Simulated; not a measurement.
Input and command of a calculation (plane waves; scalar-relativistic PAW potentials unless the input names others):

```yaml
crystal:
  lattice:
    - [4.1293363863, 0.0, 0.0]
    - [-2.0646681931, 3.5761102113, 0.0]
    - [0.0, 0.0, 5.5457811941]
  atoms:
    - { symbol: Cd, position: [0.0, 0.0, 0.0] }
    - { symbol: Cd, position: [0.0, 0.0, 0.5] }
    - { symbol: W, position: [0.3333333333, 0.6666666667, 0.25] }
    - { symbol: W, position: [0.6666666667, 0.3333333333, 0.75] }
basis:
  ecutwfc: 420
kpoints:
  mp_grid: { grid: [12, 12, 8] }
hamiltonian:
  xc: pbe
scf:
  occupations: { method: gaussian, width: 0.3 }
  lower_state_search: light
  mixing: { algorithm: anderson, beta: 0.3 }
output:
  forces: true
  eigenvalues: true
  stress: true
```

```bash
dft run input.yaml --threads 1 --pin off --max-ram 2560MiB --backend cpu --events-out ev --progress --plain --runs-dir out
```

Abridged log:
```
Basis set: ecut = 420 eV, 1591 PW (Γ), exchange–correlation on 60×60×80 points (8 copies of the dense FFT grid, shifted against one another)
Bands: 41, of which v1, the nominal top of the filled ones, is band 34 counted from 1 (33 counted from 0)
Symmetry: 24 space group operations
k-points: 95 of 1152
SCF iter   1: F=—  HF=-37270.908131 eV  |F-HF|=—  |Δ(HF+E_count)|=         —  Δρ=5.86e-3  dr2=4.56e-2  ethr=1.77e-3  ⟨swp⟩=5.0  Hψ=12400  notcnv=0
SCF iter   2: F=—  HF=-37270.902757 eV  |F-HF|=—  |Δ(HF+E_count)|=   5.37e-3  Δρ=3.69e-3  dr2=1.84e-2  ethr=6.70e-5  ⟨swp⟩=1.1  Hψ=4663  notcnv=0  κ⁻¹=1.0e0(r=1)
SCF iter   3: F=—  HF=-37270.899127 eV  |F-HF|=—  |Δ(HF+E_count)|=   3.63e-3  Δρ=1.31e-3  dr2=8.93e-4  ethr=2.70e-5  ⟨swp⟩=2.0  Hψ=5020  notcnv=0  κ⁻¹=6.6e-4(r=2)
SCF iter   4: F=—  HF=-37270.899223 eV  |F-HF|=—  |Δ(HF+E_count)|=   9.55e-5  Δρ=5.94e-4  dr2=2.48e-4  ethr=1.31e-6  ⟨swp⟩=2.7  Hψ=6712  notcnv=0  κ⁻¹=1.1e-4(r=3)
SCF iter   5: F=—  HF=-37270.899310 eV  |F-HF|=—  |Δ(HF+E_count)|=   8.72e-5  Δρ=2.85e-4  dr2=5.88e-5  ethr=3.65e-7  ⟨swp⟩=2.0  Hψ=6944  notcnv=0  κ⁻¹=9.7e-6(r=4)
SCF iter   6: F=—  HF=-37270.899338 eV  |F-HF|=—  |Δ(HF+E_count)|=   2.74e-5  Δρ=9.55e-5  dr2=8.20e-6  ethr=8.65e-8  ⟨swp⟩=2.2  Hψ=5850  notcnv=0  κ⁻¹=1.8e-7(r=5)
SCF iter   7: F=—  HF=-37270.899341 eV  |F-HF|=—  |Δ(HF+E_count)|=   3.64e-6  Δρ=1.22e-4  dr2=8.02e-6  ethr=1.21e-8  ⟨swp⟩=2.0  Hψ=6970  notcnv=0  κ⁻¹=6.2e-8(r=6)
SCF iter   8: F=—  HF=-37270.899339 eV  |F-HF|=—  |Δ(HF+E_count)|=   2.48e-6  Δρ=2.14e-5  dr2=4.27e-7  ethr=1.18e-8  ⟨swp⟩=2.0  Hψ=6669  notcnv=0  κ⁻¹=5.7e-8(r=7)
SCF iter   9: F=-37270.899339 eV  HF=-37270.899339 eV  |F-HF|=3.20e-8  |Δ(HF+E_count)|=   2.26e-8  Δρ=8.62e-6  dr2=5.27e-8  ethr=1.47e-10  ⟨swp⟩=4.6  Hψ=12842  notcnv=0
SCF 1 converged in 9 iterations: F = -37270.899339 eV  dr2 = 5.27e-8
SCF converged after 9 iterations
Stability not checked: this state was not tested for a lower state beside it, because the mixer in use, unlike msr1, does not test its closes by its own steps (another_mixer; see scf.mixing.algorithm and scf.lower_state_search)
Free energy (F): -37270.899339 eV
Harris-Foulkes:  -37270.899339 eV  (|F-HF|=3.20e-8)
Internal energy: -37270.748564 eV  (E = F + TS)
E sigma→0 (E₀):  -37270.823951 eV
Entropy (-TS):   -0.150775 eV (-37.694 meV/atom)
Fermi energy:    15.737120 eV
--- Forces (eV/Å), atoms counted from 1 ---
  atom   1  Cd     0.00000000     0.00000000     0.00000000
  atom   2  Cd     0.00000000     0.00000000     0.00000000
  atom   3  W      0.00000000     0.00000000     0.00000000
  atom   4  W      0.00000000     0.00000000     0.00000000
--- Stress (GPa, compression-positive) ---
        0.270454       0.000000       0.000000
        0.000000       0.270454       0.000000
        0.000000       0.000000       0.101702
  P = ⅓ Tr σ = 0.2142 GPa (2.142 kbar)
```

Apart from outputs, empty bands and the relaxation, which only the reference makes, the input differs from a reference run on usual settings in scf.lower_state_search: not typed → "light"; scf.occupations.width: 0.1 → 0.3; scf.mixing.algorithm: not typed → "anderson"; scf.mixing.beta: not typed → 0.3. The reference, at the same geometry, ended its own course with pressure 0.00 GPa, largest force 0.000 eV/Å, no gap on the mesh. This run converged in 9 SCF iterations with an energy at zero smearing 3.37 meV/atom above the reference's, pressure 0.21 GPa, largest force 0.000 eV/Å, no gap on the mesh. Its smearing width is looser than usual, and the result moved.

It took 15 s on 1 thread of Arm Neoverse V1, on a shared host, peak memory 0.48 GiB.